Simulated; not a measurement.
Input

```yaml
crystal:
  lattice:
    - [3.2481689825, 0.0, 0.0]
    - [0.0, 3.2481689825, 0.0]
    - [0.0, 0.0, 3.2481689825]
  atoms:
    - { symbol: Yb, position: [0.0, 0.0, 0.0] }
hamiltonian:
  xc: pbe
  pseudopotentials:
    kind: paw
    paw:
      Yb: "pseudopotentials/Yb.paw"
basis:
  ecutwfc: 420
  fft_grid_basis: typed
kpoints:
  mp_grid: { grid: [11, 11, 11], shift: [0, 0, 0] }
magnetization:
  spin_polarized: false
scf:
  occupations: { method: fermi_dirac, width: 0.1 }
  lower_state_search: "off"
output:
  stress: true
```

Output

```
Engine: dft, x86_64-unknown-linux-gnu
Pseudopotentials: kind: paw
Pseudopotential: Yb, paw, valence charge 24, recommended cutoff 420 eV (normal) 
Functional definition: PBE
  parameter kappa = 0.804
  parameter beta = 0.06672455060314922
  exchange = pbe_x(kappa = kappa, mu = beta*pi^2/3)
  correlation = pbe_c(beta = beta)
Crystal: 1 atoms, lattice volume = 34.270 Å³
Basis set: ecut = 420 eV, 691 PW (Γ)
Bands: 16, of which v1, the nominal top of the filled ones, is band 12 counted from 1 (11 counted from 0)
Symmetry: 48 space group operations
Space group: Pm-3m (ITA 221), of the structure as read, at distance tolerance 3.2e-5 Å
k-points: 56 of 1331
Non-local potential: Yb, projectors of the file, l = 0: 3, l = 1: 2, l = 2: 2, l = 3: 3
PAW form: soft (Blöchl's): semilocal exchange-correlation on the pseudo side does not see the compensation charge
PAW one-centre angular grid: Yb, 590 points (default); XC on 64 Gauss nodes
Initial density: superposition of atomic densities (neutral atoms: chi_scale 0, normalization atom), corrected by the library's trained network
Initial wavefunctions: pseudopotential atomic-orbital guess
Functional: x = pbe(κ = 0.804, μ = 0.2195149727645171), c = pbe(β = 0.06672455060314922)
SCF iter   1: F=—  HF=-13794.534690 eV  |F-HF|=—  |Δ(HF+E_count)|=         —  Δρ=8.75e-3  dr2=2.58e-2  ethr=1.77e-3  ⟨swp⟩=5.4  Hψ=4593  notcnv=0
SCF iter   2: F=—  HF=-13794.525563 eV  |F-HF|=—  |Δ(HF+E_count)|=   9.13e-3  Δρ=4.82e-3  dr2=8.68e-3  ethr=1.07e-4  ⟨swp⟩=2.0  Hψ=1909  notcnv=0
SCF iter   3: F=—  HF=-13794.523708 eV  |F-HF|=—  |Δ(HF+E_count)|=   1.85e-3  Δρ=2.88e-3  dr2=2.96e-3  ethr=3.62e-5  ⟨swp⟩=1.1  Hψ=900  notcnv=0
SCF iter   4: F=—  HF=-13794.523156 eV  |F-HF|=—  |Δ(HF+E_count)|=   5.52e-4  Δρ=2.54e-4  dr2=2.79e-5  ethr=1.23e-5  ⟨swp⟩=1.9  Hψ=1029  notcnv=0
SCF iter   5: F=—  HF=-13794.523141 eV  |F-HF|=—  |Δ(HF+E_count)|=   1.54e-5  Δρ=7.71e-5  dr2=1.40e-6  ethr=1.16e-7  ⟨swp⟩=2.3  Hψ=1616  notcnv=0
SCF iter   6: F=—  HF=-13794.523141 eV  |F-HF|=—  |Δ(HF+E_count)|=   5.45e-8  Δρ=3.32e-5  dr2=2.46e-7  ethr=5.83e-9  ⟨swp⟩=2.5  Hψ=1608  notcnv=0
SCF iter   7: F=-13794.523141 eV  HF=-13794.523141 eV  |F-HF|=2.55e-8  |Δ(HF+E_count)|=   7.17e-9  Δρ=1.45e-5  dr2=5.69e-8  ethr=4.17e-10  ⟨swp⟩=5.1  Hψ=3726  notcnv=0
SCF 1 converged in 7 iterations: F = -13794.523141 eV  dr2 = 5.69e-8
SCF converged after 7 iterations
Free energy (F): -13794.523141 eV
Harris-Foulkes:  -13794.523141 eV  (|F-HF|=2.55e-8)
Internal energy: -13794.449244 eV  (E = F + TS)
E sigma→0 (E₀):  -13794.486192 eV
Entropy (-TS):   -0.073897 eV (-73.897 meV/atom)
Fermi energy:    11.088738 eV
--- Per-component energies (eV) ---
  E_band       = 6.682336
  E_kinetic    = 355.526913
  E_local      = -6308.160854  (includes V_loc(G=0)·N_el)
  E_nonlocal   = 549.917779
  E_hartree    = 2748.069900
  E_xc         = -163.429154
  E_vxc        = -203.516298  (∫ρ·V_xc dr)
  E_paw        = -7353.855891  (= ΣΔE_a)
  E_vpaw       = 116.799637  (= ΣTr[D̂ρ^β])
  E_aug_tail   = 0.000003  (compensation charges beyond the density's cutoff)
  E_ewald      = -3622.517940
  E_smearing   = -0.073897  (= −TS)
  E_closure    = -0.000000  (closes the sum)
  Σ components = -13794.523141   (vs F -13794.523141, Δ=0.00e0)
--- Stress (GPa, compression-positive) ---
        1.852450       0.000000      -0.000000
       -0.000000       1.852450       0.000000
        0.000000       0.000000       1.852450
  P = ⅓ Tr σ = 1.8524 GPa (18.524 kbar)
```

The PBE equation of state behind this took 1.9 s of wall time on one thread (processor not recorded). The program was a development build.
